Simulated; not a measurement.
# Structures of AsI3: which is lowest?

Plane-wave DFT with scalar-relativistic PAW potentials, cutoff 420 eV, Γ-centred meshes chosen by cell and gap, Gaussian smearing with energies taken to zero width. Every cell was relaxed (cell and atoms) in a run of its own, within the symmetry of its start. Functional: PBE.

Relaxed structures (starts from databases or built by putting these elements on another compound's sites):
A. Pm-3m, 4 atoms in the computed cell, a = 5.742 Å; sites (symmetry × multiplicity) As m-3m × 1, I 4/mm.m × 3; start: built
B. I4/mmm, 4 atoms in the computed cell, a = 4.377 Å, c = 17.669 Å; sites (symmetry × multiplicity) As 4/mmm × 2, I -4m2 × 4 + 4/mmm × 2; start: built

Rank them by energy. Could pressure change the order?

| structure | group | E − E(lowest) (meV/atom) | V (Å³/atom) | gap on mesh (eV) |
| --- | --- | --- | --- | --- |
| A | Pm-3m | 0.0 | 47.33 | 0.00 |
| B | I4/mmm | 436 | 42.32 | 0.00 |

A is lowest, 436 meV/atom under B. B is denser by 5.01 Å³/atom, so pressure favours it: ΔE/ΔV, with ΔE in eV and 1 eV/Å³ = 160.2 GPa, gives about 14 GPa for equal enthalpy if both cells were rigid, a rough figure since the two compress differently. Other structures may lie lower than all of these, and vibrations aren't counted.

Spin-orbit coupling is left out, which matters for the bands of heavy elements.

Time and hardware: of two timed runs behind this (PBE cell relaxation; inputs of 4 atoms), the shorter needed 45 s of wall time and the longer 5.6 min, on one thread of Intel Xeon Platinum 8259CL (Skylake/Cascade Lake) or Intel Xeon at 2.8 GHz (Skylake/Cascade Lake). The hosts were shared with other jobs. The program was a development build.
